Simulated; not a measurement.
Theory: DFT PBE+D3(BJ), scalar-relativistic, plane waves, PAW. Plane waves to 420 eV, a 12×12×12 mesh through Γ for the 3-atom cell and 0.10 eV Gaussian smearing; no spin polarisation.

Formation energies are uncorrected and refer to the elements' standard structures at the same level. The references include grey tin.

Problem. Find a candidate trigonal metal made of Se and Sn, with a formation energy near −0.18 eV/atom and about 24 Å³ per atom, in a cell of 3 atoms.

Solution. SnSe₂, space group R3m (No. 160). Around Sn lie 6 Se at 2.80–2.83 Å; Se on its first site has 3 Sn at 2.80 Å and 3 Se at 3.15 Å; around Se on its second site lie 3 Sn at 2.83 Å and 3 Se at 3.15 Å.

```yaml
crystal:
  lattice:
    - [1.91929, 1.10810, 5.70182]
    - [-1.91929, 1.10810, 5.70182]
    - [0.00000, -2.21621, 5.70182]
  atoms:
    - { symbol: Sn, position: [0.91820, 0.91820, 0.91820] }
    - { symbol: Se, position: [0.68491, 0.68491, 0.68491] }
    - { symbol: Se, position: [0.48234, 0.48234, 0.48234] }
```

The volume per atom is 24.3 Å³, the density is 6.3 g/cm³ and the formation energy is −0.18 eV/atom. The gap on the 12×12×12 mesh of the 3-atom cell is 0 eV (a metal).

It was reached by relaxing an invented guess, and it needn't be the stable form of this composition. The answer needn't be unique; the calculation gave this one.

Symmetry constrained the relaxation, so the result can be a saddle point.

Wall times with 3 atoms in the input, where recorded: PBE+D3(BJ) single point, 6.3 s; PBE+D3(BJ) cell relaxation (2 runs), 70 s to 2.3 min each. They ran on one thread of Intel Xeon at 2.7 GHz. Launch command: `dft run input.yaml --threads 1 --pin off --max-ram 2560MiB --backend cpu --events-out ev --progress --plain --runs-dir out`. Each time covers all that its run computed. The hosts were shared with other jobs. The program was a development build.
